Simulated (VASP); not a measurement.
The system is ZnBr2.

```
CELL_PARAMETERS angstrom
1.74747 1.00890 6.54745
-1.74747 1.00890 6.54745
0.00000 -2.01781 6.54745
ATOMIC_POSITIONS crystal
Zn 0.00001 0.00001 0.00001
Br 0.41733 0.41733 0.41733
Br 0.24933 0.24933 0.24933
```

The cell was built by a generator and needn't be a form met in nature.

The cell isn't the ideal one: biaxial_xy strain -3.7%.

Base run:

- Program: VASP 6.6.1
- Functional: r2SCAN
- Potentials or basis: VASP PAW PBE potentials, release 64 (Zn, Br)
- Cutoff: 520 eV
- k mesh: 8 × 8 × 8
- Occupations: gaussian, width 0.01 eV
- Spin: no spin polarisation

Its results: band gap on the k mesh 2.86 eV, indirect (least direct gap 3.12 eV); pressure 5.0 GPa; largest force 0.004 eV/Å.

The run is repeated on the same cell with these changes: functional from r2SCAN to PBE; occupations from gaussian, width 0.01 eV to fermi-dirac, width 0.02 eV. What comes out?

Band gap on the k mesh 2.38 eV, indirect (least direct gap 2.50 eV); pressure 6.5 GPa; largest force 0.150 eV/Å.

Caveats: the PAW data sets were made with another functional, which shifts forces and pressure a little (some runs).

A k mesh can miss the band edges.

Wall time of the runs with 3 atoms in the input: PBE single point, 3.8 min; r2SCAN single point, 15 min. They ran on one MPI rank of Intel Xeon Platinum 8488C (Sapphire Rapids). Launch command: `mpirun -np 1 vasp_std > vasp.out`. The times give a sense of scale, and aren't a controlled comparison. The hosts were shared with other jobs.
